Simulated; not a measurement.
# CdS: a single-point run

Aim: a sound single-point run of CdS. The structure is shown as the input types it.

Program: an electronic-structure code. Level of theory: density functional or hybrid calculation with the settings of its input, plane waves (as first typed). These are calculated values, not measurements.

5 further runs of the same task are left out: 5 that didn't finish.

**1. The system as given**

It takes space group F-43m (No. 216, cubic). The conventional cell has a = 5.878 Å, b = 5.878 Å, c = 5.878 Å, α = 90.00°, β = 90.00°, γ = 90.00°. Cd (site symmetry -43m) is surrounded by 4 S at 2.55 Å. Around S (site symmetry -43m) lie 4 Cd at 2.55 Å.

Coordinates:

```
Cd S
1.0
     0.00000    2.93921    2.93921
     2.93921    0.00000    2.93921
     2.93921    2.93921    0.00000
Cd S
1 1
Direct
  0.00000 0.00000 0.00000
  0.25000 0.25000 0.25000
```

**2. The calculation**

input.yaml reads:

```yaml
crystal:
  lattice:
    - [0.0, 2.9392148416, 2.9392148416]
    - [2.9392148416, 0.0, 2.9392148416]
    - [2.9392148416, 2.9392148416, 0.0]
  atoms:
    - { symbol: Cd, position: [0.0, 0.0, 0.0] }
    - { symbol: S, position: [0.25, 0.25, 0.25] }
kpoints:
  mp_grid: { grid: [6, 6, 6] }
hamiltonian:
  xc: r2scan
scf:
  occupations: { method: fixed }
  n_extra_bands: 4
  convergence: { dr2_threshold: 1.0 }
  max_iter: 83
output:
  forces: true
  stress: true
  eigenvalues: true
```

Launch:

```sh
dft run input.yaml --threads 4 --pin off --max-ram 3686MiB --backend cpu --events-out ev --progress --plain --runs-dir out
```

What happens when this is run?

This run ends as converged, with warnings (force scf threshold loose, stress scf threshold loose). Its log warns: «scf.convergence.dr2_threshold = 1e0 eV is looser than this run's default, which is 1e-7 eV or tighter. The error in the forces grows as the threshold's square root ...»

The threshold asked is loose, but the program put off the close and ended at dr2 = 1.7e-10, so little accuracy was lost here.

To check: delete scf.convergence.dr2_threshold (the default then holds).

Two timed runs behind this (inputs of 2 atoms) took 2.7 s of wall time each, on 4 threads (processor not recorded). Among them: r2SCAN single point, 2.7 s. The program was a development build.
